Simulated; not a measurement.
Start of a relaxation of In₂TeS:

```cif
data_structure
_symmetry_space_group_name_H-M 'P4/mmm'
_symmetry_Int_Tables_number 123
_cell_length_a 4.2186
_cell_length_b 4.2186
_cell_length_c 5.8791
_cell_angle_alpha 90.000
_cell_angle_beta 90.000
_cell_angle_gamma 90.000
_cell_volume 104.63
loop_
_atom_site_label
_atom_site_type_symbol
_atom_site_symmetry_multiplicity
_atom_site_Wyckoff_symbol
_atom_site_fract_x
_atom_site_fract_y
_atom_site_fract_z
_atom_site_occupancy
In1 In 1 d 0.50000 0.50000 0.50000 1
In2 In 1 a 0.00000 0.00000 0.00000 1
Te1 Te 1 b 0.00000 0.00000 0.50000 1
S1 S 1 c 0.50000 0.50000 0.00000 1
```

All numbers below come from DFT PBE, scalar-relativistic, plane waves, PAW. Cutoff 420 eV, Gaussian smearing, Γ-centred meshes. Cell and atoms relax on a converged mesh. In metals the finer mesh still leaves noise of several meV/atom or more. The steps can't lower the symmetry of their start. No spin polarisation.

A guess keeps its type if space group and coordination stay and the shape of the cell changes little (axis ratios within about 15 %, angles within 6°); the volume may change.

Task: Will the relaxed cell still be of the starting type?

Result: It keeps its type. The symmetry stays P4/mmm (No. 123). The volume per atom grows by 4.6 %, from 26.2 to 27.4 Å³. The shortest distance goes from 2.94 Å (In–S and In–Te) to 2.99 Å (In–S and In–Te). The ratio c/a of the conventional cell changes by a factor of 1.00. Counting neighbours within 15 % of an atom's shortest distance, the start has In 6, S 6, Te 6 and the end In 6, S 6, Te 6.

Formation energies are uncorrected and refer to the elements' standard structures at the same level.

Task: At what energy does it end?

Result: −0.29 eV/atom. Whether it is stable depends on the other phases of the system, which aren't compared here.

The last run used a 12×12×8 mesh (in the run's order of axes) for its 4-atom cell and Gaussian smearing of 0.10 eV. Spin–orbit coupling, which can matter for Te, is left out. The reference forms of S and Te are held partly by dispersion forces, which this level lacks. A later test with randomly moved atoms led to a structure 25 meV/atom lower, so this end is a saddle point or a shallow minimum.

Wall times with 4 atoms in the input, where recorded: PBE single point, 1.5 s; PBE cell relaxation, 51 s. They ran on one thread of AMD EPYC 9R45 (Zen 5). Launch command: `dft run input.yaml --threads 1 --pin off --max-ram 2560MiB --backend cpu --events-out ev --progress --plain --runs-dir out`. Each time covers all that its run computed. The hosts were shared, and the program was a development build.
